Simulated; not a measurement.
# PbI2: a single-point run

The task is a single-point run on PbI2. The structure is shown as the input types it.

Program: an electronic-structure code. Level of theory: density functional or hybrid calculation with the settings of its input, plane waves (as first typed). These are calculated values, not measurements.

## 1. Starting point

It takes space group R-3m (No. 166, trigonal). Conventional cell: a = 4.564 Å, b = 4.564 Å, c = 21.236 Å, α = 90.00°, β = 90.00°, γ = 120.00°. Around Pb (site symmetry -3m) lie 6 I at 3.24 Å. I (site symmetry 3m) has 3 Pb at 3.24 Å as nearest neighbours.

The cell carries a charge of +100 e.

Coordinates:

```
Pb I
1.0
     2.28194    1.31748    7.07857
    -2.28194    1.31748    7.07857
     0.00000   -2.63496    7.07857
Pb I
1 2
Direct
  0.00000 0.00000 0.00000
  0.24493 0.24493 0.24493
  0.75507 0.75507 0.75507
```

## 2. Running it

Contents of input.yaml:

```yaml
crystal:
  lattice:
    - [2.2819410593, 1.3174792847, 7.0785705109]
    - [-2.2819410593, 1.3174792847, 7.0785705109]
    - [0.0, -2.6349585698, 7.0785705108]
  atoms:
    - { symbol: Pb, position: [0.0, 0.0, 0.0] }
    - { symbol: I, position: [0.244926684, 0.244926684, 0.244926684] }
    - { symbol: I, position: [0.755073316, 0.755073316, 0.755073316] }
kpoints:
  mp_grid: { grid: [4, 4, 4] }
hamiltonian:
  xc: r2scan
scf:
  occupations: { method: fixed }
  n_extra_bands: 4
  max_iter: 78
output:
  forces: true
  stress: true
  eigenvalues: true
total_charge: 100
```

The run is started by

```
$ dft run input.yaml --threads 4 --pin off --max-ram 3686MiB --backend cpu --events-out ev --progress --plain --runs-dir out
```

**Question.** How will this run end, and is anything wrong with its input?

The program refused the input before any cycle. Its message: «inconsistent input (total_charge): 100 leaves -52.000 electrons of the 48 valence electrons — a charged cell must keep at least one electron»

The suspect setting: total_charge is 100. The combination asked for isn't defined or isn't served.

The cure: delete total_charge (the default then holds).

Timing: the run behind this (3 atoms in its input) lasted 0.38 s of wall time on 4 threads (processor not recorded). The program was a development build.
